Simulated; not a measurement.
# Calculated ⁷⁵As nuclear quadrupole resonance for GaAsO₄

Cell: a diffraction structure from the COD whose atoms were relaxed with PBE, the cell held.

Space group P3_121 (No. 152); a = 4.9942, c = 11.3816 Å, γ = 120.00°.

```
site  Wyckoff  site symmetry       x       y       z
  Ga       3a            .2.  0.4465  0.0000  0.3333
  As       3b            .2.  0.4456  0.0000  0.8333
  O7       6c              1  0.3913  0.3224  0.3805
 O13       6c              1  0.3902  0.2994  0.8697
```

One atom of each set is listed.

Computed with an electronic-structure code: DFT, r2SCAN, plane waves and PAW, scalar-relativistic, 500 eV cutoff, Γ-centred 5×5×2 k-points, Fermi–Dirac smearing 0.02 eV.

⁷⁵As: I = 3/2, Q = 311.0 mb (year-2017 value). Static lattice, zero field.

**Question.** Predict the zero-field ⁷⁵As lines of each site.

**Answer.** For I = 3/2 there is one line, ν = (|C_Q|/2)(1 + η²/3)^½.

```csv
site,atoms,V_zz (10²¹ V/m²),C_Q (MHz),η,line frequencies (MHz)
As,3,-0.91,-6.86,0.12,3.44
```

The largest force is 0.6 eV/Å, so the atoms aren't at the calculated equilibrium and relaxing them would move these values.

Hardware: 1 thread of Arm Neoverse V2 (aarch64; 8 cores open to the job, memory cap 2.5 GiB, no GPU), a shared host with a load of 0.2 a core. Wall time 57 s, CPU time 57 s, peak memory 1.1 GiB.
